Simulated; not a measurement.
# CoN (zincblende): from the first guess to the electronic structure, part 2 of 2

What volume does CoN (zincblende) take, and is it a metal or an insulator at this level? The pressure is brought towards zero step by step, and the electronic structure follows. The start comes from a prototype table, not from a measured structure.

DFT PBEsol, scalar-relativistic, plane waves, PAW. The steps go on from the part before.

## 5. Volume 9.526 Å³/atom

input.yaml reads:

```yaml
crystal:
  lattice:
    - [0.0, 2.1198223424, 2.1198223424]
    - [2.1198223424, 0.0, 2.1198223424]
    - [2.1198223424, 2.1198223424, 0.0]
  atoms:
    - { symbol: Co, position: [0.0, 0.0, 0.0], spin: 0.05 }
    - { symbol: "N", position: [0.25, 0.25, 0.25] }
basis:
  ecutwfc: 420
  ecutrho_ratio: 4
kpoints:
  mp_grid: { grid: [12, 12, 12] }
hamiltonian:
  xc: pbesol
scf:
  occupations: { method: gaussian, width: 0.05 }
output:
  forces: true
  stress: true
  eigenvalues: true
  populations: true
magnetization:
  spin_polarized: true
```

The program printed, shortened:

```text
Warning: RAYON_NUM_THREADS=4 ignored (pool sized by the plan → 4); use --threads N
[...]
Pseudopotentials: kind: paw
Pseudopotential: Co, paw, valence charge 17, recommended cutoff 420 eV (normal), Co.paw
Pseudopotential: N, paw, valence charge 5, recommended cutoff 420 eV (normal), N.paw
Functional definition: PBEsol
[...]
Crystal: 2 atoms, lattice volume = 19.051 Å³
Basis set: ecut = 420 eV, 339 PW (Γ), exchange–correlation on 48×48×48 points (8 copies of the dense FFT grid, shifted against one another)
Bands: 16, of which v1, the nominal top of the filled ones, is band 11 counted from 1 (10 counted from 0)
Symmetry: 24 space group operations
Space group: F-43m (ITA 216), of the structure as read, at distance tolerance 2.7e-5 Å
Magnetic group: BNS 216.74 (UNI 1576), of the structure as read, at distance tolerance 2.7e-5 Å
k-points: 72 of 1728 (time reversal used)
[...]
Starting moments: Σ|m| = 0.05 μB on 1 of 2 sites
[...]
WARN: the starting moments were not kept: the SCF closed with an absolute magnetisation of 1.6e-6 μB, where they sum to 0.05 μB in size (1 site). That is at most 0.1 of that sum. Measured as dr2_m measures the in/out step, that magnetisation stands 6.2e-12 eV from none, at or under the [...]
Spin contamination: 0.0000 ħ² per cell (⟨S²⟩ above its minimum at these occupations)
Per-site moments (μB) at R_I (Å): [(1.3992010678321352e-6, 0.7572757500116467), (3.3138136260814864e-8, 0.7572757500116467)]
Free energy (F): -5471.500156 eV
[...]
E sigma→0 (E₀):  -5471.499227 eV
Entropy (-TS):   -0.001859 eV (-0.930 meV/atom)
Fermi energy:    14.103971 eV
[...]
--- Forces (eV/Å), atoms counted from 1 ---
  atom   1  Co    -0.00000000     0.00000000    -0.00000000
  atom   2  N      0.00000000     0.00000000     0.00000000
[...]
--- Stress (GPa, compression-positive) ---
       -7.721869      -0.000000       0.000000
        0.000000      -7.721869      -0.000000
        0.000000      -0.000000      -7.721869
  P = ⅓ Tr σ = -7.7219 GPa (-77.219 kbar)
--- Band table (eV; the first three rows and the last of 144) ---
  k-point 0 ↑: bands = ["-81.3678", "-44.7783", "-44.7783", "-44.7783", "-3.1382", "8.1874", "8.1874", "8.1874", "12.1966", "12.1966", "17.2799", "17.2799", "17.2799", "17.7970", "29.4849", "29.4849"]
[...]
--- Löwdin populations: 2 sites ---
  site symbol       q [e]    m [muB]
     0     Co     16.1584     0.0000
     1      N      5.6939     0.0000
  spilling = 0.006715 (of n_electrons = 22.000000)
```

Run time: 4.3 s. Hardware: 4 threads of an Arm CPU, shared host; peak memory 0.33 GiB.

This gives: volume 9.526 Å³/atom, pressure -7.72 GPa, a metal on this mesh, no moment left.

## 6. Next volume: 9.243 Å³/atom

Edit input.yaml of step 5 so:

```diff
@@ -2,5 +2,5 @@
   lattice:
-    - [0.0, 2.1198223424, 2.1198223424]
-    - [2.1198223424, 0.0, 2.1198223424]
-    - [2.1198223424, 2.1198223424, 0.0]
+    - [0.0, 2.0986171354, 2.0986171354]
+    - [2.0986171354, 0.0, 2.0986171354]
+    - [2.0986171354, 2.0986171354, 0.0]
   atoms:
```

The program printed, shortened:

```text
Warning: RAYON_NUM_THREADS=4 ignored (pool sized by the plan → 4); use --threads N
[...]
[... 4 set-up lines as earlier in the session ...]
[...]
Crystal: 2 atoms, lattice volume = 18.485 Å³
Basis set: ecut = 420 eV, 339 PW (Γ), exchange–correlation on 40×40×40 points (8 copies of the dense FFT grid, shifted against one another)
Bands: 16, of which v1, the nominal top of the filled ones, is band 11 counted from 1 (10 counted from 0)
[... 1 set-up line as earlier in the session ...]
Space group: F-43m (ITA 216), of the structure as read, at distance tolerance 2.6e-5 Å
Magnetic group: BNS 216.74 (UNI 1576), of the structure as read, at distance tolerance 2.6e-5 Å
k-points: 72 of 1728 (time reversal used)
[...]
Starting moments: Σ|m| = 0.05 μB on 1 of 2 sites
[...]
WARN: the starting moments were not kept: the SCF closed with an absolute magnetisation of 6.9e-7 μB, where they sum to 0.05 μB in size (1 site). That is at most 0.1 of that sum. Measured as dr2_m measures the in/out step, that magnetisation stands 7.1e-13 eV from none, at or under the [...]
Spin contamination: 0.0000 ħ² per cell (⟨S²⟩ above its minimum at these occupations)
Per-site moments (μB) at R_I (Å): [(4.3740221588927715e-7, 0.7497004977304125), (1.7728095629056206e-7, 0.7497004977304125)]
Free energy (F): -5471.513982 eV
[...]
E sigma→0 (E₀):  -5471.513036 eV
Entropy (-TS):   -0.001892 eV (-0.946 meV/atom)
Fermi energy:    14.723233 eV
[...]
--- Forces (eV/Å), atoms counted from 1 ---
  atom   1  Co    -0.00000000     0.00000000     0.00000000
  atom   2  N      0.00000000     0.00000000     0.00000000
[...]
--- Stress (GPa, compression-positive) ---
        0.126146      -0.000000       0.000000
        0.000000       0.126146      -0.000000
        0.000000      -0.000000       0.126146
  P = ⅓ Tr σ = 0.1261 GPa (1.261 kbar)
--- Band table (eV; the first three rows and the last of 144) ---
  k-point 0 ↑: bands = ["-80.8254", "-44.2376", "-44.2376", "-44.2376", "-2.7887", "8.5842", "8.5842", "8.5842", "12.7263", "12.7263", "18.0084", "18.0084", "18.0084", "18.5465", "30.3296", "30.3296"]
[...]
--- Löwdin populations: 2 sites ---
  site symbol       q [e]    m [muB]
     0     Co     16.1627     0.0000
     1      N      5.6877     0.0000
  spilling = 0.006801 (of n_electrons = 22.000000)
```

Run time: 4.1 s. Hardware: 4 threads of an Arm CPU, shared host; peak memory 0.32 GiB.

Result: volume 9.243 Å³/atom, pressure 0.13 GPa, a metal on this mesh, no moment left.

## 7. The volume search in one table

| step | level | mesh | relaxed | volume (Å³/atom) | pressure (GPa) |
| --- | --- | --- | --- | --- | --- |
| 2 | PBEsol | 12×12×12 | nothing | 13.067 | -43.82 |
| 3 | PBEsol | 12×12×12 | nothing | 11.760 | -38.93 |
| 4 | PBEsol | 12×12×12 | nothing | 10.584 | -27.78 |
| 5 | PBEsol | 12×12×12 | nothing | 9.526 | -7.72 |
| 6 | PBEsol | 12×12×12 | nothing | 9.243 | 0.13 |

The cell before and after:

| cell as typed | before | after | change |
| --- | --- | --- | --- |
| a (Å) | 3.331 | 2.968 | -10.9 % |
| b (Å) | 3.331 | 2.968 | -10.9 % |
| c (Å) | 3.331 | 2.968 | -10.9 % |
| volume (Å³/atom) | 13.067 | 9.243 | -29.3 % |
| shortest distance (Å) | 2.040 | 1.817 | -10.9 % |
| space group | F-43m | F-43m | same |

## 8. Bands and density of states at the final cell

Edit input.yaml of step 6 so:

```diff
@@ -13,2 +13,7 @@
   mp_grid: { grid: [12, 12, 12] }
+  band_path:
+    path:
+      - [[0.0, 0.0, 0.0], [-0.5, -0.5, 0.0], [-0.375, -0.375, 0.25]]
+      - [[-0.375, 0.0, 0.375], [0.0, 0.0, 0.0], [0.0, 0.0, 0.5], [-0.5, -0.25, 0.25], [-0.5, -0.5, 0.0]]
+    npoints: 14
 hamiltonian:
@@ -17,2 +22,4 @@
   occupations: { method: gaussian, width: 0.05 }
+  lower_state_search: "off"
+  n_extra_bands: 12
 output:
@@ -22,3 +29,11 @@
   populations: true
+  dos: { projected: true, de: 0.02, nscf_kmesh: { grid: [18, 18, 18] } }
+  bader: false
 magnetization:
   spin_polarized: true
+checkpoint:
+  read: start.run
+  write: ck
+  compress: false
+  write_wavefunctions: false
+  write_every: 100000
```

start.run is the folder with the converged state of an earlier run on this cell.

The program printed, shortened:

```text
Warning: RAYON_NUM_THREADS=4 ignored (pool sized by the plan → 4); use --threads N
scf.n_extra_bands = 12 over 11 filled bands (N_el = 22.0): the run solves 23 bands
[...]
[... 4 set-up lines as earlier in the session ...]
[...]
Crystal: 2 atoms, lattice volume = 18.485 Å³
Basis set: ecut = 420 eV, 339 PW (Γ), exchange–correlation on 40×40×40 points (8 copies of the dense FFT grid, shifted against one another)
Bands: 23, of which v1, the nominal top of the filled ones, is band 11 counted from 1 (10 counted from 0)
[... 2 set-up lines as earlier in the session ...]
Magnetic group: BNS 216.74 (UNI 1576), of the structure as read, at distance tolerance 2.6e-5 Å
k-points: 72 of 1728 (time reversal used)
[...]
WARN: the starting moments were not kept: the SCF closed with an absolute magnetisation of 5.9e-7 μB, where they sum to 0.05 μB in size (1 site). That is at most 0.1 of that sum. Measured as dr2_m measures the in/out step, that magnetisation stands 5.4e-13 eV from none, at or under the [...]
NSCF: frozen V_eff on 86 k-points
NSCF: frozen V_eff on 195 k-points
SCF converged after 2 iterations
Magnetization: 0.0000 μB (11.0000 up, 11.0000 down)
Absolute magnetization: 0.0000 μB (∫|ρ↑−ρ↓|, with the PAW one-centre terms)
Spin contamination: 0.0000 ħ² per cell (⟨S²⟩ above its minimum at these occupations)
Per-site moments (μB) at R_I (Å): [(3.8834672504309623e-7, 0.7497004977304125), (1.424911337546121e-7, 0.7497004977304125)]
Free energy (F): -5471.513982 eV
[...]
E sigma→0 (E₀):  -5471.513036 eV
Entropy (-TS):   -0.001892 eV (-0.946 meV/atom)
Fermi energy:    14.723242 eV
[...]
--- Forces (eV/Å), atoms counted from 1 ---
  atom   1  Co    -0.00000000     0.00000000     0.00000000
  atom   2  N      0.00000000     0.00000000     0.00000000
[...]
--- Stress (GPa, compression-positive) ---
        0.125853       0.000000       0.000000
        0.000000       0.125853      -0.000000
        0.000000      -0.000000       0.125853
  P = ⅓ Tr σ = 0.1259 GPa (1.259 kbar)
--- Band table (eV; the first three rows and the last of 144) ---
[... band rows left out ...]
[...]
--- Löwdin populations: 2 sites ---
  site symbol       q [e]    m [muB]
     0     Co     16.1627     0.0000
     1      N      5.6877     0.0000
  spilling = 0.006801 (of n_electrons = 22.000000)
```

It took 10 s on 4 threads of an Arm CPU, shared host; peak memory 0.34 GiB.

Result: volume 9.243 Å³/atom, pressure 0.13 GPa, a metal on this mesh, no moment left.

Band energies at the corners of the path (eV from the Fermi level), the three nearest on each side:

| point | filled | empty |
| --- | --- | --- |
| Γ ↑ | -6.14 -2.00 -2.00 | 3.29 3.29 3.29 |
| X ↑ | -0.54 -0.47 -0.47 |  |
| U ↑ | -1.82 -1.06 -0.04 | 0.46 |
| K ↑ | -1.82 -1.06 -0.04 | 0.46 |
| L ↑ | -1.74 -1.74 -1.32 | 1.71 1.71 |
| W ↑ | -2.11 -1.17 -0.51 | 0.69 |
| Γ ↓ | -6.14 -2.00 -2.00 | 3.29 3.29 3.29 |
| X ↓ | -0.54 -0.47 -0.47 |  |
| U ↓ | -1.82 -1.06 -0.04 | 0.46 |
| K ↓ | -1.82 -1.06 -0.04 | 0.46 |
| L ↓ | -1.74 -1.74 -1.32 | 1.71 1.71 |
| W ↓ | -2.11 -1.17 -0.51 | 0.69 |

Empty levels over 7.0 eV, where the set of bands solved is no longer complete, are left out.

Bands that cross the Fermi level on the path (counted from 0), with the number of crossings: 10 ↑: 3, 11 ↑: 5, 12 ↑: 3, 10 ↓: 3, 11 ↓: 5, 12 ↓: 3.

The density of states, summed over windows 1 eV wide (Fermi level at zero):

| from | to | up | down | Co 3d | N 2p |
| --- | --- | --- | --- | --- | --- |
| -7 | -6 | 0.41 | 0.41 | 0.27 | 0.49 |
| -6 | -5 | 1.64 | 1.64 | 1.40 | 1.79 |
| -5 | -4 | 0.33 | 0.33 | 0.19 | 0.45 |
| -4 | -3 | 0.00 | 0.00 | 0.00 | 0.00 |
| -3 | -2 | 0.90 | 0.90 | 1.67 | 0.07 |
| -2 | -1 | 1.40 | 1.40 | 2.65 | 0.09 |
| -1 | 0 | 0.65 | 0.65 | 0.94 | 0.24 |
| 0 | 1 | 0.78 | 0.78 | 0.98 | 0.48 |
| 1 | 2 | 0.82 | 0.82 | 0.88 | 0.70 |
| 2 | 3 | 0.39 | 0.39 | 0.37 | 0.38 |
| 3 | 4 | 0.05 | 0.05 | 0.04 | 0.05 |
| 4 | 5 | 0.02 | 0.02 | 0.00 | 0.00 |
| 5 | 6 | 0.05 | 0.05 | 0.00 | 0.01 |

Below -7 eV the file holds 1.3 more states, down to its end at -10 eV.

The projection uses the shells of the potentials' files: it has no valence p orbitals on Co, so such weight is missing from the shares.

## 9. Summary of results

The summary covers parts 1 to 2. Changes of volume or cell count from the first structure of part 1.

| quantity | value |
| --- | --- |
| space group | F-43m (No. 216) |
| conventional cell | a = 4.197 Å, b = 4.197 Å, c = 4.197 Å, α = 90.00°, β = 90.00°, γ = 90.00° |
| volume | 9.243 Å³/atom |
| pressure | 0.13 GPa |
| gap | none (metal) |
| states at the Fermi level | 1.4 per eV per cell |

Over the 5 runs shown the cell moved from 13.07 to 9.24 Å³/atom, a change of -29.3 %, where the pressure is zero within 0.13 GPa. There is no gap at this level of theory; the largest share of the states at the Fermi level is Co 3d (70 % of the projected weight, then N 2p with 24 %). A run loses the moments it was seeded with; other starts can end magnetic.
